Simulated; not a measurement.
A crystal relaxed with r2SCAN has space group R3m:H (No. 160) and a = 3.908 Å, c = 19.162 Å.

| atom | site | x | y | z |
| --- | --- | --- | --- | --- |
| S | 3a | 0.0000 | 0.0000 | 0.0004 |
| Xx | 3a | 0.3333 | 0.6667 | 0.1661 |
| Zn | 3a | 0.3333 | 0.6667 | 0.0381 |
| Zn | 3a | 0.6667 | 0.3333 | 0.2121 |

r2SCAN gives a direct gap of 2.04 eV at Γ. With PBE the gap is 1.48 eV and direct, at Γ. Meshes: r2SCAN 8×8×8, PBE 8×8×8. r2SCAN's ε∞ is 5.9 along all three axes, to this precision.

**Question.** Which element is Xx?
A. O
B. Te
C. Se

**Answer.** C. Xx is Se: Zn2SeS, ordered on the zincblende lattice (R3m) with 4 atoms a cell. Around S lie 4 Zn at 2.33–2.37 Å; around Se lie 4 Zn at 2.42–2.45 Å; around Zn lie 3 S at 2.37 Å and 1 Se at 2.45 Å; around Zn lie 1 S at 2.33 Å and 3 Se at 2.42 Å.

Simulation only: spin-unpolarised, and no claim that this is the phase found in nature.

The runs are scalar-relativistic, without spin-orbit coupling.

Time and hardware: 5 timed runs behind this (inputs of 4 atoms) needed 6.2 s to 4.7 min of wall time each (median 25 s), on 2 threads of Intel Xeon 6975P-C (Granite Rapids). The hosts were shared, so the times are rough. The program was a development build.
